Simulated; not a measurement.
All-electron LAPW under PBEsol, scalar-relativistic, energies extrapolated to zero smearing. Slabs are 1×1 cells cut from bulk crystals relaxed on PAW files, with atoms then relaxed, 16 to 20 Å of vacuum, a dipole correction, k spacings of 0.16 to 0.26 Å⁻¹ and smearing of 0.02 to 0.1 eV, without spin–orbit coupling or spin polarisation. The bulk type named needn't be the stable one, and no reconstruction is allowed.

Question: Order these slabs by surface energy, lowest first.
A. hcp C (10-10), 4 layers
B. diamond C (110), 3 layers
C. diamond C (111), 6 layers

Answer: A (-1.10 J/m²), C (0.11 J/m²), B (5.51 J/m²).

Cost: 9 timed runs behind this (inputs of 4 to 6 atoms) took 7.2 s to 2.3 min of wall time each (median 63 s), on 1 to 2 threads of various Arm Neoverse processors. The hosts were shared, and the program was a development build.
